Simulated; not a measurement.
The calculation used DFT PBE, scalar-relativistic, plane waves, PAW. Settings: cutoff 420 eV, Γ-centred meshes spaced at most about 0.3 Å⁻¹, and about 0.25 Å⁻¹ or finer for metals (2π included), Gaussian smearing. Spin is collinear.

Temperature and zero-point effects are left out.

Compare these two cells of MnH4, each relaxed at this level.

1. (parallel moments up to 1.6 μB)

Space group P4/mmm (No. 123). a = 2.647 Å, b = 2.647 Å, c = 5.210 Å, α = 90.00°, β = 90.00°, γ = 90.00°
```tsv
atom	site	symmetry	x	y	z
Mn	1d	4/mmm	0.5000	0.5000	0.5000
H	4i	2mm.	0.0000	0.5000	0.2966
```

2. (parallel moments up to 1.4 μB)

Space group P-3m1 (No. 164). a = 2.428 Å, b = 2.428 Å, c = 8.684 Å, α = 90.00°, β = 90.00°, γ = 120.00°
```json
{"atom": "Mn", "site": "1a", "symmetry": "-3m.", "x": "0.0000", "y": "0.0000", "z": "0.0000"}
{"atom": "H", "site": "2d", "symmetry": "3m.", "x": "0.3333", "y": "0.6667", "z": "0.8809"}
{"atom": "H", "site": "2d", "symmetry": "3m.", "x": "0.3333", "y": "0.6667", "z": "0.5000"}
```

Question: Which form is favoured at zero pressure, and by what margin per atom?

Answer: Cell 1 is lower, by 175 meV/atom. Cell 1 has space group P4/mmm (No. 123), 7.3 Å³/atom and no gap on its mesh; cell 2 has space group P-3m1 (No. 164), 8.9 Å³/atom and no gap. Counting H atoms around Mn (those within 1.25 times the shortest such distance or 1.15 times the sum of covalent radii), cell 1 has Mn 8 and cell 2 has Mn 6. Even the lower one lies +0.22 eV/atom against the reference forms of the elements (uncorrected), so neither is stable at this level. In cell 1, Mn is surrounded by 8 H at 1.70 Å; H has 2 Mn at 1.70 Å, 4 H at 1.87 Å and 1 H at 2.12 Å. In cell 2, around Mn lie 6 H at 1.74 Å and 6 Mn at 2.43 Å; H on its first site is surrounded by 3 Mn at 1.74 Å; H on its second site has 3 H at 1.40 Å (long contacts). Both come from invented guesses. The lowest form computed isn't among them: it has space group C2/m (No. 12), 9.9 Å³/atom and lies 150 meV/atom below the best shown.

No dispersion correction is applied, so the spacing and binding between layers, chains or molecules are poorly described (P4/mmm, P-3m1), and this can change margins and order among such cells. With hydrogen, zero-point motion can shift such differences by 10 meV/atom or more. Another magnetic order may lie lower. Cells relaxed within their symmetry can be saddle points. Some structure types and database cells were kept out of the candidates from the start, so a known form may be missing.
